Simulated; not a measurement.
**²H nuclear quadrupole resonance in Li₂HClO**

Cell: a computed structure from the Materials Project (it need not be an observed phase), its atoms then relaxed with PBE in this cell.

Space group Pnma (No. 62); a = 9.5308, b = 5.5578, c = 5.8440 Å.

| site | Wyckoff | site symmetry | x | y | z |
| --- | --- | --- | --- | --- | --- |
| Li | 8d | 1 | 0.8803 | 0.0002 | 0.5689 |
| H | 4c | .m. | 0.5593 | 0.2500 | 0.7397 |
| Cl | 4c | .m. | 0.6999 | 0.2500 | 0.3894 |
| O | 4c | .m. | 0.5227 | 0.2500 | 0.8957 |

One atom of each set is listed.

Level of theory: DFT, r2SCAN, plane waves and PAW, scalar-relativistic, 500 eV cutoff, Γ-centred 3×5×4 k-points, Fermi–Dirac smearing 0.02 eV.

²H: I = 1, Q = 2.858 mb (year-2017 value). Static lattice, zero field.

Q: The simulated lines lie at 0.00025, 0.208, 0.208 MHz. What are |C_Q|, η and |V_zz| at H?

A: For I = 1 the lines are ν± = (3/4)|C_Q|(1 ± η/3) and ν₀ = |C_Q|η/2. Here |C_Q| = 0.278 MHz, η = 0.00 and |V_zz| = 4.02 × 10²¹ V/m². The calculation gives V_zz positive; the lines don't show the sign. The site has 1 O at 0.98 Å.

At H V_zz points along its bond to O (within 1°).

The largest force is 0.5 eV/Å, so the atoms aren't at the calculated equilibrium and relaxing them would move these values.

Time and hardware: the run behind this (20 atoms in its input) took 56 s of wall time on one thread of Arm Neoverse V2. The command was `dft run input.yaml --threads 1 --pin off --max-ram 2560MiB --backend cpu --events-out ev --progress --plain --runs-dir out`. The host was shared, and the program was a development build.
